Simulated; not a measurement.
## LiNbO2 at a changed volume: Electric field gradients

The cell is a refined structure from the COD, relaxed with PBE at fixed cell and then changed (volume scaled by 1.06, ions relaxed).

```
Li Nb O
1.0
     2.97829    0.00000    0.00000
    -1.48914    2.57927    0.00000
     0.00000    0.00000   10.66413
Li Nb O
2 2 4
Direct
  0.00000 0.00000 0.00000
  0.00000 0.00000 0.50000
  0.33333 0.66667 0.75000
  0.66667 0.33333 0.25000
  0.33333 0.66667 0.12615
  0.66667 0.33333 0.62615
  0.33333 0.66667 0.37385
  0.66667 0.33333 0.87385
```

Atoms are numbered from 1 in the order listed; like atoms form one site, named after its first atom.

The numbers come from a DFT calculation (PBE, plane waves and PAW, scalar-relativistic, collinear spin, 420 eV cutoff, Γ-centred 12×12×3 k-points, Fermi–Dirac smearing 0.02 eV). Start moments as typed (μB): 2 on each Nb, none on the rest.

V_zz is the principal component of the electric field gradient with the largest magnitude, η = (V_xx − V_yy)/V_zz and C_Q = eQV_zz/h. Directions are in the Cartesian axes of the cell vectors above, for the atom listed; none is given where the gradient is under 0.02 or η is above 0.95.

Problem. Give the quadrupolar parameters of the distinct sites.

Solution. 

```json
{"site": "Li", "first atom": "1", "first shell": "6 O at 2.18 Å", "V_zz (10²¹ V/m²)": "0.008", "η": "0.00", "direction of V_zz (x, y, z)": "–"}
{"site": "Nb", "first atom": "3", "first shell": "6 O at 2.17 Å", "V_zz (10²¹ V/m²)": "4.64", "η": "0.00", "direction of V_zz (x, y, z)": "0.00 0.00 1.00"}
{"site": "O", "first atom": "5", "first shell": "3 Nb at 2.17 Å, 3 Li at 2.18 Å", "V_zz (10²¹ V/m²)": "-2.07", "η": "0.00", "direction of V_zz (x, y, z)": "0.00 0.00 1.00"}
```

An axis of threefold or higher order runs through Li, Nb and O, so V_zz lies along it and η is zero.

Without spin–orbit coupling (the program notes it for Nb) the gradients can shift by some per cent, and by up to a factor of two, as the program warns. At this changed cell the PBE pressure is -8 GPa. The start moments die out, and the run ends without spin.

The relaxation (3 steps) took 25 s of wall time (25 s of CPU time) and 0.6 GiB at its peak, on 1 thread of Intel Xeon Platinum 8488C (Sapphire Rapids) (x86_64; 16 cores open to the job, memory cap 3.0 GiB, no GPU), a shared host with a load of 0.2 a core.
